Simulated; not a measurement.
AgAu:

```
Ag Au
1.0
     3.05738    0.00000    0.00000
     0.00000    3.05738    0.00000
     0.00000    0.00000    4.29529
Ag Au
1 1
Direct
  0.00000 0.00000 0.00000
  0.50000 0.50000 0.50000
```

The cell was built by a generator and needn't be a form met in nature.

* Program: an electronic-structure code
* Task: relaxation of cell and atoms
* Functional: BLYP
* Potentials or basis: built-in PAW
* Cutoff: 420 eV (not typed: the program's choice for these potentials)
* k mesh: 9 × 9 × 6
* Occupations: fermi-dirac, width 0.05 eV
* Spin: no spin polarisation

At the start: volume 20.08 Å³/atom.

**Question.** Where does the relaxation end?

**Answer.** It ends after 7 steps and the volume is 19.30 Å³/atom (-3.9 %); space group P4/mmm (No. 123, to 0.05 Å).

The path:
| step | energy change (eV) | largest force (eV/Å) | volume (Å³) |
| --- | --- | --- | --- |
| 1 | 0.0000 | 0.0000 | 40.15 |
| 2 | -0.0113 | 0.0000 | 37.68 |
| 3 | -0.0177 | 0.0000 | 38.65 |
| 4 | -0.0185 | 0.0000 | 38.62 |
| 5 | -0.0188 | 0.0000 | 38.58 |
| 6 | -0.0188 | 0.0000 | 38.59 |
| 7 | -0.0182 | 0.0000 | 38.59 |

Final structure:
```
CELL_PARAMETERS angstrom
2.98359 0.00000 0.00000
0.00000 2.98359 0.00000
0.00000 0.00000 4.33552
ATOMIC_POSITIONS crystal
Ag 0.00000 0.00000 0.00000
Au 0.50000 0.50000 0.50000
```

Caveat: the plane-wave basis is chosen anew once the cell has moved, so the energies of steps on either side of that aren't comparable; the PAW data sets come from PBE, with cores solved anew for the run's functional, which leaves a small shift of forces and pressure.

Time and hardware: the BLYP cell relaxation behind this (2 atoms in its input) took 14 s (wall time) on 2 threads of Intel Xeon at 2.7 GHz, with a peak memory of 0.4 GiB. The command was `dft run input.yaml --threads 2 --pin off --max-ram 5632MiB --backend cpu --events-out ev --progress --plain --runs-dir out`. The host was shared, and the program was a development build.
